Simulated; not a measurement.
The guess for B2Te was made by a generator: random cell by space group and Wyckoff sites (P6/mmm, No. 191). Lengths were set from tabulated atomic sizes, so they are only a guess.

Space group P6/mmm (No. 191). a = 3.873 Å, b = 3.873 Å, c = 9.289 Å, α = 90.00°, β = 90.00°, γ = 120.00°
```
atom  site  symmetry       x       y       z
   B    3g       mmm  0.5000  0.0000  0.5000
   B    1a     6/mmm  0.0000  0.0000  0.0000
  Te    2e       6mm  0.0000  0.0000  0.3465
```

Method: DFT PBE, scalar-relativistic, plane waves, PAW. Cutoff 420 eV, Gaussian smearing, Γ-centred meshes. Cell and atoms relax first on a coarse mesh and then on a finer one. In between, the cell is made exact in the group found at 0.06 Å. In metals the finer mesh still leaves noise of several meV/atom or more. The steps can't lower the symmetry of their start. No spin polarisation.

A guess keeps its type if space group and coordination stay and the shape of the cell changes little (axis ratios within about 15 %, angles within 6°); the volume may change.

Problem. Does it keep its structure type, or change into something else?

Solution. It doesn't keep its type. The symmetry stays P6/mmm (No. 191). The volume per atom shrinks by 11.6 %, from 20.1 to 17.8 Å³. The shortest distance goes from 1.94 Å (B–B) to 1.72 Å (B–B). The ratio c/a of the conventional cell changes by a factor of 1.25. Counting neighbours within 15 % of an atom's shortest distance, the start has B 2/4, Te 6 and the end B 2/4, Te 1. In detail, at the end B on a site of symmetry mmm has 4 B at 1.72 Å; around B on a site of symmetry 6/mmm lie 2 Te at 2.03 Å; around Te lies 1 B at 2.03 Å.

```
B Te
1.0
     3.44654    0.00000    0.00000
    -1.72327    2.98479    0.00000
     0.00000    0.00000   10.36820
B Te
4 2
Direct
  0.50000 0.00000 0.50000
  0.00000 0.50000 0.50000
  0.50000 0.50000 0.50000
  0.00000 0.00000 0.00000
  0.00000 0.00000 0.19623
  0.00000 0.00000 0.80377
```

The last run used a 12×12×4 mesh (in the run's order of axes) for its 6-atom cell and Gaussian smearing of 0.10 eV. No dispersion correction is applied, so the spacing and binding between layers, chains or molecules are poorly described. These runs have no spin–orbit coupling, which can matter for Te. A structure relaxed within its symmetry needn't be a true minimum. Another cell of B2Te relaxed alike, in P6_3mc, lies 212 meV/atom lower, so this cell isn't the stable form at this level.

In counts of neighbours, a slash parts the counts of unlike sites.

Wall times with 6 atoms in the input, where recorded: PBE single point, 5.3 s; PBE cell relaxation (3 runs), 52 s to 2 min each. They ran on one thread of Arm Neoverse N1. Launch command: `dft run input.yaml --threads 1 --pin off --max-ram 2560MiB --backend cpu --events-out ev --progress --plain --runs-dir out`. The times give a sense of scale, and aren't a controlled comparison. The hosts were shared, and the program was a development build.
